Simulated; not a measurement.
All numbers below come from an electronic-structure code, DFT PBE, scalar-relativistic, plane waves, PAW. Settings: cutoff 420 eV, Γ-centred meshes spaced at most about 0.3 Å⁻¹ (2π included), Gaussian smearing. No spin polarisation in the final relaxations.

These are static total energies at zero pressure.

Two relaxed structures of CdHgS2:

A.

```xyz
4
Lattice="4.2193 0.0000 0.0000 -2.1097 3.6540 0.0000 0.0000 0.0000 6.8682" Properties=species:S:1:pos:R:3 pbc="T T T"
Cd    0.0000    2.4360    6.8596
Hg    2.1097    1.2180    3.4444
S     2.1097    1.2180    6.0410
S     0.0000    2.4360    2.5700
```

B.

```xyz
4
Lattice="4.2193 0.0000 0.0000 0.0000 4.2193 0.0000 0.0000 0.0000 5.9404" Properties=species:S:1:pos:R:3 pbc="T T T"
Cd    2.1096    2.1096    2.9702
Hg    0.0000    0.0000    0.0000
S     2.1096    0.0000    4.4346
S     0.0000    2.1096    1.5058
```

**Question.** Which is lower in energy, and by how much?

**Answer.** They are level within the accuracy (under 1 meV/atom apart). A has Cd and Hg ordered on wurtzite sites, space group P3m1 (No. 156), 26.5 Å³/atom and a gap of 0.19 eV on its mesh; B has Cd and Hg ordered on zinc blende sites, space group P-4m2 (No. 115), 26.4 Å³/atom and a gap of 0.22 eV. In A, around Cd lie 4 S at 2.57–2.58 Å; Hg has 4 S at 2.59–2.60 Å; S on its first site has 3 Cd at 2.57 Å and 1 Hg at 2.60 Å; 1 more site not described. In B, Cd is surrounded by 4 S at 2.57 Å; Hg is surrounded by 4 S at 2.59 Å; S is surrounded by 2 Cd at 2.57 Å and 2 Hg at 2.59 Å. Both come from invented guesses.

These runs have no spin–orbit coupling, which can matter for Hg. Kohn–Sham gaps at this level usually fall short of measured ones. The missing spin–orbit coupling can work the other way here. Cells relaxed within their symmetry can be saddle points.

Of two of the runs behind this (PBE cell relaxation; inputs of 4 atoms), the shorter took 53 s of wall time and the longer 67 s, on one thread of Arm Neoverse V2. Launch command: `dft run input.yaml --threads 1 --pin off --max-ram 2560MiB --backend cpu --events-out ev --progress --plain --runs-dir out`. The hosts were shared, and the program was a development build.
